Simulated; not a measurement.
Method: DFT PBE, scalar-relativistic, plane waves, PAW. Settings: cutoff 420 eV, Γ-centred meshes spaced at most about 0.3 Å⁻¹, and about 0.25 Å⁻¹ or finer for metals (2π included), Gaussian smearing. Spin is collinear.

Temperature and zero-point effects are left out.

Question: Which of these relaxed structures of MoRu₃W is the lowest in energy?
A.
(opposed, unequal moments (Mo +1.0, W -0.1, Ru -0.6 μB))
```
Ru Mo W
1.0
     4.87591    0.00000    0.00000
     0.00000    4.87591    0.00000
     0.00000    0.00000    4.80402
Ru Mo W
3 1 1
Direct
  0.00000 0.50000 0.50000
  0.50000 0.00000 0.50000
  0.00000 0.00000 0.50000
  0.50000 0.50000 0.00000
  0.50000 0.50000 0.50000
```

B.
(parallel moments up to 2.7 μB, with smaller opposite ones on Ru)
```
Mo W Ru
1.0
     4.61509    0.00000    0.00000
     0.00000    4.61509    0.00000
     0.00000    0.00000    4.61509
Mo W Ru
1 1 3
Cartesian
  0.0000 0.0000 0.0000
  2.3075 2.3075 2.3075
  0.0000 2.3075 2.3075
  2.3075 0.0000 2.3075
  2.3075 2.3075 0.0000
```

Answer: B. The other, A, lies 210 meV/atom higher. Forms: B antiperovskite type, Pm-3m; A P4/mmm. Counting all near atoms (those within 1.25 times the shortest distance at each site; a plus sign parts nearer from farther groups): B has Mo 12+8, Ru 2, W 6; A has Mo 2, Ru 4, W 6. Both come from invented guesses. Even the lowest of the cells shown lies +1.82 eV/atom against the elements.

These runs have no spin–orbit coupling, which can matter for W. Another magnetic order may lie lower. Cells relaxed within their symmetry can be saddle points. Some structure types and database cells were kept out of the candidates from the start, so a known form may be missing.
